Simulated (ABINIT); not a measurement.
Write the native input for ABINIT 10.8.3 (patched build) that does the following.

```
Task                      : single point
Functional                : PBE
Potentials or basis       : JTH PAW PBE v2.0
Cutoff                    : 544 eV
k mesh                    : 6 × 6 × 3
Occupations               : gaussian, width 0.05 eV
Spin                      : collinear spin, antiferromagnetic start
Starting moments          : [2.0, -2.0, 0.0, 0.0] μB
Hubbard terms             : Ti d U = 3 eV
Double counting (usepawu) : 1
Fine-grid cutoff          : 1088.46 eV
```

The system is TiS.

```xyz
4
Lattice="3.6087 0.0000 0.0000 -1.8043 3.1252 0.0000 0.0000 0.0000 7.0437" Properties=species:S:1:pos:R:3 pbc="T T T"
Ti    0.0000    0.0000    0.0000
Ti    0.0000    0.0000    3.5219
S     1.8043    1.0417    1.7609
S     1.8043    1.0417    5.2828
```

The cell comes from a database or a generator and needn't be the stable form of this composition.

The cell isn't the ideal one: cell doubled along its third vector.

The input as run:

run.abi

```
# Pseudopotentials
pp_dirpath "./"
pseudos "Ti.GGA_PBE-JTH.xml, S.GGA_PBE-JTH.xml"

# Structure
acell 3*1.0 Angstrom
rprim
     3.6086577700     0.0000000000     0.0000000000
    -1.8043288800     3.1251893000     0.0000000000
     0.0000000000     0.0000000000     7.0437423800
ntypat 2
znucl 22 16
natom 4
typat 1 1 2 2
xred
     0.0000000000     0.0000000000     0.0000000000
     0.0000000000     0.0000000000     0.5000000000
     0.6666666667     0.3333333333     0.2500000000
     0.6666666667     0.3333333333     0.7500000000

# Plane-wave basis
ecut 20.0
pawecutdg 40.0
pawxcdev 0

# k points
kptopt 1
ngkpt 6 6 3
nshiftk 1
shiftk 0.0 0.0 0.0

# Exchange and correlation
ixc 11

# Bands and occupations
nband 22
occopt 7
tsmear 0.00183747

# Spin
nsppol 2
spinat
     0.0000000000     0.0000000000     2.0000000000
     0.0000000000     0.0000000000    -2.0000000000
     0.0000000000     0.0000000000     0.0000000000
     0.0000000000     0.0000000000     0.0000000000

# DFT+U
usepawu 1
lpawu 2 -1
upawu 3.0 0.0 eV
jpawu 0.0 0.0 eV

# SCF cycle
nstep 100
tolvrs 1.0e-9

# Output
iomode 3
prtwf 0
prtden 0
prteig 0
prtebands 0
```

Potentials or basis: JTH PAW PBE v2.0.

Command:

```console
$ abinit run.abi > log 2>&1
```

Results of the run:

* Pressure: -11.1 GPa
* Band gap on the k mesh: none (metal or under the smearing width)
* Net moment: 0.00 μB per cell
* Site moments: Ti +1.24, -1.24; S +0.00 μB
* Valence electrons inside the program's atomic spheres: Ti 9.93; S 3.57

Run time: 2.2 min on 1 thread of Arm Neoverse V1 (shared host), peak memory 0.19 GiB.
